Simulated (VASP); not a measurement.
# Rh: convergence, nudged elastic band

Rh, slab, 13 atoms in the cell. PBE, nudged elastic band; PAW potentials Rh_pv (PBE set). VASP 6.6.1.

Wanted: barrier within 0.02 eV.

Path: Rh hops from a hollow site to the next hollow site of Rh(100).

The series start from Force threshold EDIFFG (eV/Å): -0.05; Optimiser of the band: quasi-Newton, POTIM 0.3; Spring constant SPRING: -5; First guess of the path: IDPP; Moving images: 3. Each series keeps the choices made before it, and each single choice may use up half of a tolerance. Times cover all steps of a run.

## Force threshold EDIFFG (eV/Å)

| Force threshold EDIFFG (eV/Å) | Barrier (eV) | Time (s) |
|---|---|---|
| -0.3 | 0.857 | 357 |
| -0.1 | 0.842 | 503 |
| -0.05 | 0.842 | 636 |
| -0.02 (reference) | 0.842 | 714 |

Chosen: -0.1, the loosest value from which every tighter one stays within half of the tolerance.

## Optimiser of the band

| Optimiser of the band | Barrier (eV) | Time (s) |
|---|---|---|
| quasi-Newton, POTIM 0.3 | 0.842 | 503 |
| quasi-Newton, POTIM 0.5 | 0.842 | 464 |
| quasi-Newton, POTIM 0.3, 2 steps kept | 0.842 | 468 |
| velocity quench, POTIM 0.1 | 0.842 | 485 |
| damped dynamics, POTIM 0.2, SMASS 0.8 | 0.843 | 537 |
| damped dynamics, POTIM 0.1, SMASS 2 (steepest descent) | 0.845 | 841 |

Chosen: quasi-Newton, POTIM 0.5; it saves 39.7 s of 503.

## Spring constant SPRING

| Spring constant SPRING | Barrier (eV) | Time (s) |
|---|---|---|
| -5 | 0.842 | 464 |
| -1 | 0.842 | 465 |
| -15 | 0.842 | 463 |
| 0 | 0.842 | 457 |

Chosen: -5; no other choice that stays within half of the tolerance saves 30 % of the time.

## First guess of the path

| First guess of the path | Barrier (eV) | Time (s) |
|---|---|---|
| IDPP | 0.842 | 464 |
| linear | 0.842 | 446 |

Chosen: IDPP.

## Moving images

| Moving images | Barrier (eV) | Time (s) |
|---|---|---|
| 1 | 0.845 | 412 |
| 3 (reference) | 0.842 | 464 |

Chosen: 1.

## All choices together

| Input | Barrier (eV) | Time (s) |
|---|---|---|
| conjugate gradient (naive) | 0.842 | 691 |
| chosen settings | 0.845 | 412 |
| reference settings throughout | 0.842 | 714 |

The tolerance is met.

The naive input against the chosen one: IBRION 2 instead of 1; NSW 60 instead of 200; EDIFFG -0.05 instead of -0.1; IMAGES 3 instead of 1.

## The input

INCAR.step1:
```
PREC = Normal ; ENCUT = 250
EDIFF = 1E-6 ; ISMEAR = 1
SIGMA = 0.1 ; LREAL = False
LASPH = True ; NELM = 100
ALGO = Normal ; LWAVE = False
LCHARG = False ; IBRION = 2
NSW = 100 ; ISIF = 2
EDIFFG = -0.02 ; POTIM = 0.5
KPAR = 3
```

INCAR.step3, as INCAR.step1 but for:
```
- IBRION = 2
- NSW = 100
- ISIF = 2
- EDIFFG = -0.02
- KPAR = 3
+ IBRION = 1
+ NSW = 200
+ EDIFFG = -0.1
+ SPRING = -5
+ IMAGES = 1
+ KPAR = 2
```

KPOINTS:
```
k-points
0
Gamma
  3 3 1
```

00/POSCAR:
```
Rh
1.0
    5.3679304187      0.0000000000      0.0000000000
    0.0000000000      5.3679304187      0.0000000000
    0.0000000000      0.0000000000     18.9657000000
Rh
13
Selective dynamics
Direct
    0.0000000000      0.0000000000      0.3163605878  F F F
    0.5000000000      0.0000000000      0.3163605878  F F F
    0.0000000000      0.5000000000      0.3163605878  F F F
    0.5000000000      0.5000000000      0.3163605878  F F F
    0.2500000000      0.2500000000      0.4124595941  T T T
    0.7500000000      0.2500000000      0.4138479136  T T T
    0.2500000000      0.7500000000      0.4138479136  T T T
    0.7500000000      0.7500000000      0.4144151410  T T T
    0.9990534078      0.9990534078      0.5128483853  T T T
    0.5009465922      0.9990534078      0.5128483853  T T T
    0.9990534078      0.5009465922      0.5128483853  T T T
    0.5009465922      0.5009465922      0.5128483853  T T T
    0.2500000000      0.2500000000      0.6037481107  T T T
```

01/POSCAR:
```
Rh
1.0
    5.3679304187      0.0000000000      0.0000000000
    0.0000000000      5.3679304187      0.0000000000
    0.0000000000      0.0000000000     18.9657000000
Rh
13
Selective dynamics
Direct
    0.0000000000      0.0000000000      0.3163605878  F F F
    0.5000000000      0.0000000000      0.3163605878  F F F
    0.0000000000      0.5000000000      0.3163605878  F F F
    0.5000000000      0.5000000000      0.3163605878  F F F
    0.2493721480      0.2500049072      0.4129079337  T T T
    0.7504360541      0.2500049211      0.4128623484  T T T
    0.2486215133      0.7499782745      0.4137306350  T T T
    0.7511823603      0.7499783663      0.4136670502  T T T
    0.9968891774      1.0006323349      0.5133617154  T T T
    0.4999340331      0.9908631957      0.5094206840  T T T
    0.9968892406      0.4993680282      0.5133614882  T T T
    0.4999340257      0.5091358277      0.5094210896  T T T
    0.5000205771      0.2500333307      0.6113066994  T T T
```

02/POSCAR:
```
Rh
1.0
    5.3679304187      0.0000000000      0.0000000000
    0.0000000000      5.3679304187      0.0000000000
    0.0000000000      0.0000000000     18.9657000000
Rh
13
Selective dynamics
Direct
    0.0000000000      0.0000000000      0.3163605878  F F F
    0.5000000000      0.0000000000      0.3163605878  F F F
    0.0000000000      0.5000000000      0.3163605878  F F F
    0.5000000000      0.5000000000      0.3163605878  F F F
    0.2500000000      0.2500000000      0.4138479136  T T T
    0.7500000000      0.2500000000      0.4124595942  T T T
    0.2500000000      0.7500000000      0.4144151412  T T T
    0.7500000000      0.7500000000      0.4138479136  T T T
    1.0009465917      0.9990534083      0.5128483852  T T T
    0.4990534083      0.9990534083      0.5128483852  T T T
    1.0009465917      0.5009465917      0.5128483852  T T T
    0.4990534083      0.5009465917      0.5128483852  T T T
    0.7500000000      0.2500000000      0.6037481110  T T T
```

POSCAR.step1:
```
Rh
1.0
    5.3679304187      0.0000000000      0.0000000000
    0.0000000000      5.3679304187      0.0000000000
    0.0000000000      0.0000000000     18.9657000000
Rh
13
Selective dynamics
Direct
    0.0000000000      0.0000000000      0.3163605878  F F F
    0.5000000000      0.0000000000      0.3163605878  F F F
    0.0000000000      0.5000000000      0.3163605878  F F F
    0.5000000000      0.5000000000      0.3163605878  F F F
    0.2500000000      0.2500000000      0.4164280781  T T T
    0.7500000000      0.2500000000      0.4164280781  T T T
    0.2500000000      0.7500000000      0.4164280781  T T T
    0.7500000000      0.7500000000      0.4164280781  T T T
    0.0000000000      0.0000000000      0.5164955683  T T T
    0.5000000000      0.0000000000      0.5164955683  T T T
    0.0000000000      0.5000000000      0.5164955683  T T T
    0.5000000000      0.5000000000      0.5164955683  T T T
    0.2500000000      0.2500000000      0.6238352392  T T T
```

POSCAR.step2:
```
Rh
1.0
    5.3679304187      0.0000000000      0.0000000000
    0.0000000000      5.3679304187      0.0000000000
    0.0000000000      0.0000000000     18.9657000000
Rh
13
Selective dynamics
Direct
    0.0000000000      0.0000000000      0.3163605878  F F F
    0.5000000000      0.0000000000      0.3163605878  F F F
    0.0000000000      0.5000000000      0.3163605878  F F F
    0.5000000000      0.5000000000      0.3163605878  F F F
    0.2500000000      0.2500000000      0.4164280781  T T T
    0.7500000000      0.2500000000      0.4164280781  T T T
    0.2500000000      0.7500000000      0.4164280781  T T T
    0.7500000000      0.7500000000      0.4164280781  T T T
    0.0000000000      0.0000000000      0.5164955683  T T T
    0.5000000000      0.0000000000      0.5164955683  T T T
    0.0000000000      0.5000000000      0.5164955683  T T T
    0.5000000000      0.5000000000      0.5164955683  T T T
   -0.2500000000      0.2500000000      0.6238352392  T T T
```

Commands (each step's output is kept before the next begins):
```
cat potpaw_PBE.64/Rh_pv/POTCAR > POTCAR
cp INCAR.step1 INCAR
cp POSCAR.step1 POSCAR
mpirun -np 6 vasp_std > vasp.out
cp POSCAR.step2 POSCAR
mpirun -np 6 vasp_std > vasp.out
# 00 and 02 hold the relaxed ends; the images between are interpolated (pair-distance (IDPP))
cp INCAR.step3 INCAR
mpirun -np 2 vasp_std > vasp.out
```

The naive input happens to agree within the tolerance here, in 691 s.

Limits: the slab is thin and the surface cell small, so the value carries both errors; a single image in the middle can't show two humps with a dip between them, and says nothing of the springs.

The chosen input took VASP 6.6.1 412 s on up to 6 cores (Intel Xeon 6975P-C (Granite Rapids)), a shared host.
